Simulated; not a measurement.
Theory: DFT PBE, scalar-relativistic, plane waves, PAW. Several structures of ZnTe₃P₂Pt from a search were relaxed, and the powder pattern of one of them was computed from 10° to 70° in 2θ (λ = 1.5406 Å).

Cu Kα1 powder pattern (kinematic, no thermal factors).
```csv
2θ (°),relative intensity
11.64,2
18.52,2
21.93,8
23.41,35
26.31,10
28.86,100
30.02,3
35.44,2
35.50,2
37.55,45
43.91,3
44.67,52
44.73,26
47.88,7
48.80,2
51.77,1
52.59,3
54.15,15
59.78,11
61.18,2
62.39,13
62.52,22
65.69,1
66.40,1
67.55,7
```

**Question.** Which structure gives it?
A.

```
Zn Te P Pt
1.0
     4.02319    0.00000    0.00000
     0.00000    4.02319    0.00000
     0.00000    0.00000   10.31383
Zn Te P Pt
1 3 2 1
Direct
  0.50000 0.50000 0.00000
  0.00000 0.00000 0.24223
  0.00000 0.00000 0.75777
  0.50000 0.50000 0.50000
  0.50000 0.50000 0.77399
  0.50000 0.50000 0.22601
  0.00000 0.00000 0.50000
```

B.

```
Zn Te P Pt
1.0
     3.70324    2.13806    3.76010
    -3.70324    2.13806    3.76010
     0.00000   -4.27613    3.76010
Zn Te P Pt
1 3 2 1
Direct
  0.00000 0.00000 0.00000
  0.50000 0.50000 0.00000
  0.00000 0.50000 0.50000
  0.50000 0.00000 0.50000
  0.80293 0.80293 0.80293
  0.19707 0.19707 0.19707
  0.50000 0.50000 0.50000
```

C.

```
Zn Te P Pt
1.0
     4.78647    0.00000    0.00000
     0.00000    4.78647    0.00000
     0.00000    0.00000    7.59321
Zn Te P Pt
1 3 2 1
Direct
  0.50000 0.50000 0.00034
  0.50000 0.00000 0.17969
  0.00000 0.50000 0.17969
  0.50000 0.50000 0.66512
  0.00000 0.00000 0.37624
  0.00000 0.00000 0.97115
  0.00000 0.00000 0.67323
```

**Answer.** C. Its strongest line, at 2θ = 28.86°, has d = λ/(2 sin θ) = 3.091 Å and is the (1 1 1) reflection of the conventional P4mm cell with a = 4.786 Å, c = 7.593 Å. The others have their strongest lines at 31.4° (P4/mmm); 32.1° (R-3m). In energy it lies 198 meV/atom above the lowest of those shown.

These are computed cells and needn't be stable.

Cost: 3 of the runs behind this (PBE cell relaxation; inputs of 7 atoms) needed 2.8 to 5.7 min of wall time each, on one thread of Intel Xeon at 2.5 GHz (Skylake/Cascade Lake). Launch command: `dft run input.yaml --threads 1 --pin off --max-ram 2560MiB --backend cpu --events-out ev --progress --plain --runs-dir out`. The hosts were shared, and the program was a development build.
